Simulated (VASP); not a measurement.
Crystal: Pt2W.

```xyz
6
Lattice="-3.0235 3.0235 2.5168 3.0235 -3.0235 2.5168 3.0235 3.0235 -2.5168" Properties=species:S:1:pos:R:3 pbc="T T T"
Pt    1.0098    4.0333    0.0000
Pt    2.0136    1.0098    0.0000
Pt    2.0136   -1.0098    2.5168
Pt    1.0098    2.0136    2.5168
W     0.0000    0.0000    1.2584
W     0.0000    0.0000    3.7751
```

The cell was built by a generator and needn't be a form met in nature.

```yaml
Program: VASP 6.6.1
Task: relaxation of cell and atoms
Functional: PBE
Potentials_or_basis: VASP PAW PBE potentials, release 64 (Pt, W_sv)
Cutoff: 600 eV
k_mesh: 4 × 4 × 4
Occupations: gaussian, width 0.1 eV
Spin: no spin polarisation
```

At the start: pressure 36.3 GPa; volume 15.34 Å³/atom.

**Question.** How do energy, volume and symmetry change on relaxing?

**Answer.** Over 16 steps the energy falls by 313.3 meV/atom and the volume is 16.87 Å³/atom (+10.0 %); space group I4/mcm (No. 140, to 0.05 Å).

Step by step:
```tsv
step	energy change (eV)	largest force (eV/Å)	pressure (GPa)	volume (Å³)
1	0.0000	2.1514	36.31	92.03
2	5.1225	0.2610	-33.34	146.51
3	-1.3183	0.8615	-5.76	105.80
4	-1.3483	0.9811	-2.25	104.09
5	-1.3495	1.0126	-1.31	103.66
6	-1.5312	1.0152	-0.96	102.69
7	-1.8484	0.1551	3.32	99.82
8	-1.8489	0.3754	1.80	100.47
9	-1.8573	0.1380	2.47	100.16
10	-1.7744	0.5472	-6.75	104.47
11	-1.8708	0.0509	-0.27	101.31
12	-1.8785	0.0694	0.19	101.14
13	-1.8790	0.0767	0.38	101.08
14	-1.8780	0.0036	-1.11	101.74
15	-1.8795	0.0462	-0.18	101.33
16	-1.8797	0.0177	0.12	101.20
```

Final structure:
```cif
data_structure
_symmetry_space_group_name_H-M 'P 1'
_symmetry_Int_Tables_number 1
_cell_length_a 5.1216
_cell_length_b 5.1216
_cell_length_c 5.1216
_cell_angle_alpha 104.883
_cell_angle_beta 104.883
_cell_angle_gamma 119.097
_cell_volume 101.20
loop_
_atom_site_label
_atom_site_type_symbol
_atom_site_fract_x
_atom_site_fract_y
_atom_site_fract_z
_atom_site_occupancy
Pt1 Pt 0.64462 0.14462 0.78925 1
Pt2 Pt 0.14462 0.35538 0.50000 1
Pt3 Pt 0.35538 0.85538 0.21075 1
Pt4 Pt 0.85538 0.64462 0.50000 1
W1 W 0.25000 0.25000 0.00000 1
W2 W 0.75000 0.75000 0.00000 1
```

Caveat: the k mesh is coarse (spacing up to 0.41 Å⁻¹), so the values aren't converged.

Cost: the PBE cell relaxation behind this (6 atoms in its input) took 9 min of wall time on one MPI rank of AMD EPYC 9R14 (Zen 4). Launch command: `mpirun -np 1 vasp_std > vasp.out`. The host was shared, so the time is rough.
